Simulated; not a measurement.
# Polymorphs of Pr3BeSb

Method: DFT PBE, scalar-relativistic, plane waves, PAW, and for the lanthanide a 4f-in-core norm-conserving potential. All cells share a 660 eV cutoff and Γ-centred k meshes spaced at most about 0.3 Å⁻¹ (about 0.25 or finer for metals, 2π included). No spin polarisation.

Energies over the elements count from the elements' standard structures at the same level, with no fitted energy shifts.

All energies are static (0 K, no zero-point motion). The comparison covers the computed candidates alone. These runs have no spin–orbit coupling, which can matter for Sb.

Invented guesses were relaxed alike, and ends that match in structure were merged. ΔE counts from the first row. Coordination counts Be or Pr atoms around Sb (for each partner element, those within 1.25 times its shortest distance or 1.15 times the sum of covalent radii, where it is the nearest in units of that sum or under 1.3). The ends were matched against large subsets of the Crystallography Open Database and the Materials Project, so a missing match doesn't prove that a structure is unreported.

| # | reached from | type and space group | atoms | Å³/atom | coordination | ΔE (meV/atom) | gap on mesh (eV) | in databases |
| --- | --- | --- | --- | --- | --- | --- | --- | --- |
| 1 | Lu3PbC type (Pm-3m) | antiperovskite, Pm-3m (No. 221) | 5 | 30.4 | Sb 12 | 0 | 0.00 | no match |
| 2 | CsNiF3 type (P6_3/mmc) | P6_3/mmc (No. 194) | 10 | 50.5 | Sb 3 | 575 | 0.00 | no match |
| 3 | NdCoO3 type (Pm-3m) | antiperovskite, Pm-3m (No. 221) | 5 | 40.9 | Sb 6 | 660 | 0.00 | no match |

The lowest: Space group Pm-3m (No. 221), cubic, a = 5.334 Å. Around Pr lie 2 Be at 2.67 Å, 4 Sb at 3.77 Å and 8 Pr at 3.77 Å; Be is surrounded by 6 Pr at 2.67 Å; around Sb lie 12 Pr at 3.77 Å. Its energy over the elements is −0.16 eV/atom. Whether it is stable depends on the other phases of the system, which aren't compared here. An observed structure of this formula, if there is one, may be missing.

Space group Pm-3m (No. 221). a = 5.334 Å, b = 5.334 Å, c = 5.334 Å, α = 90.00°, β = 90.00°, γ = 90.00°
| atom | site | symmetry | x | y | z |
| --- | --- | --- | --- | --- | --- |
| Pr | 3d | 4/mm.m | 0.5000 | 0.0000 | 0.0000 |
| Be | 1a | m-3m | 0.0000 | 0.0000 | 0.0000 |
| Sb | 1b | m-3m | 0.5000 | 0.5000 | 0.5000 |

The second: Space group P6_3/mmc (No. 194), hexagonal, a = 9.155 Å, c = 6.963 Å. Pr has 2 Be at 2.84 Å, 1 Sb at 3.05 Å, 2 Pr at 3.88 Å and 4 Pr at 4.14 Å; Be is surrounded by 6 Pr at 2.84 Å and 2 Be at 3.48 Å; Sb has 3 Pr at 3.05 Å. Counting Be or Pr atoms around Sb, the first has Sb 12 and the second has Sb 3. Cells relaxed within their symmetry can be saddle points.

```cif
data_structure
_symmetry_space_group_name_H-M 'P6_3/mmc'
_symmetry_Int_Tables_number 194
_cell_length_a 9.1545
_cell_length_b 9.1545
_cell_length_c 6.9633
_cell_angle_alpha 90.000
_cell_angle_beta 90.000
_cell_angle_gamma 120.000
_cell_volume 505.37
loop_
_atom_site_label
_atom_site_type_symbol
_atom_site_symmetry_multiplicity
_atom_site_Wyckoff_symbol
_atom_site_fract_x
_atom_site_fract_y
_atom_site_fract_z
_atom_site_occupancy
Pr1 Pr 6 h 0.85875 0.71749 0.25000 1
Be1 Be 2 a 0.00000 0.00000 0.00000 1
Sb1 Sb 2 d 0.33333 0.66667 0.75000 1
```

Some types were kept out of the candidates beforehand, so the set may lack a known form.

The lanthanide is trivalent by construction, without f bands, f moments or other valences. The reference runs of the other elements, and any phases without the lanthanide, used 420 eV, which shifts energies against them by under 10 meV/atom. The lanthanide's reference is the lowest of its hcp, dhcp and fcc cells.
